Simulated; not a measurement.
# Structures of As₃I: which is lowest?

Plane-wave DFT with scalar-relativistic PAW potentials, cutoff 420 eV, Γ-centred meshes chosen by cell and gap, Gaussian smearing with energies taken to zero width. Every cell was relaxed (cell and atoms) in a run of its own, within the symmetry of its start. Functional: PBE.

Relaxed structures (starts from databases or built by putting these elements on another compound's sites):
A. P4/mmm, 4 atoms in the computed cell, a = 5.110 Å, c = 3.444 Å; sites (symmetry × multiplicity) As 4/mmm × 1 + mmm. × 2, I 4/mmm × 1; start: built
B. Pm-3n, 8 atoms in the computed cell, a = 5.681 Å; sites (symmetry × multiplicity) As -4m.2 × 6, I m-3. × 2; start: built

Problem. Rank them by energy. Could pressure change the order?

Solution.
| structure | group | E − E(lowest) (meV/atom) | V (Å³/atom) | gap on mesh (eV) |
| --- | --- | --- | --- | --- |
| A | P4/mmm | 0.0 | 22.48 | 0.00 |
| B | Pm-3n | 207 | 22.92 | 0.00 |

A is lowest, 207 meV/atom under B. The lowest is also the densest of these, so pressure wouldn't bring one of the others in at first order. Other structures may lie lower than all of these, and vibrations aren't counted.

Spin-orbit coupling is left out, which matters for the bands of heavy elements.

Cost: of two timed runs behind this (PBE cell relaxation; inputs of 4 to 8 atoms), the shorter took 2.4 min of wall time and the longer 3.5 min, on one thread of Arm Neoverse V1. Launch command: `dft run input.yaml --threads 1 --pin off --max-ram 2560MiB --backend cpu --events-out ev --progress --plain --runs-dir out`. The hosts were shared, and the program was a development build.
